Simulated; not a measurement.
MnSe: from pressures at one cell to lattice constants

```yaml
crystal:
  lattice:
    - [0.00000, 2.68966, 2.68966]
    - [2.68966, 0.00000, 2.68966]
    - [2.68966, 2.68966, 0.00000]
  atoms:
    - { symbol: Mn, position: [0.00000, 0.00000, 0.00000] }
    - { symbol: Se, position: [0.50000, 0.50000, 0.50000] }
```

The structure comes from a relaxation in the same program, started in the rocksalt type, and has space group Fm-3m. Whether it is a known phase or the ground state wasn't checked.

Other magnetic orders may lie lower; this is the state that the run reached.

All-electron LAPW, scalar-relativistic.

The runs use a Γ-centred 15×15×15 k mesh, Fermi–Dirac smearing of 0.05 eV, basis error target 0.25 meV/atom, spin-polarised from start moments Mn1 4 μB.

With PBE, a Birch–Murnaghan fit over five volumes gives V0 = 19.47 Å³/atom, B0 = 51.5 GPa and B0′ = 5.73. At the listed cell (19.46 Å³/atom) the functionals give these pressures:

| functional | P (GPa) |
| --- | --- |
| PBE | 0.02 |
| LDA | -7.94 |
| PBEsol | -4.13 |
| r²SCAN | 3.66 |

(1) Taking the stiffness at this cell, B = B0 + B0′P = 51.6 GPa, to hold for all functionals, estimate each one's zero-pressure volume for this shape.

Answers

(1) Murnaghan's form from the cell, V0 = V (1 − B0′P/B)^(−1/B0′), gives PBEsol 18.22, r²SCAN 21.31 Å³/atom, against 19.47 for PBE; in length, PBEsol -2.2 %, r²SCAN +3.1 % from PBE. Each functional's own stiffness differs, by 20 to 30 % at times, and the shifts of volume are uncertain by as much. LDA lies too far from zero pressure for this estimate.

Cost: 8 timed runs behind this (inputs of 2 atoms) needed 37 s to 3.3 min of wall time each (median 44 s), on one thread (processor not recorded). The program was a development build.
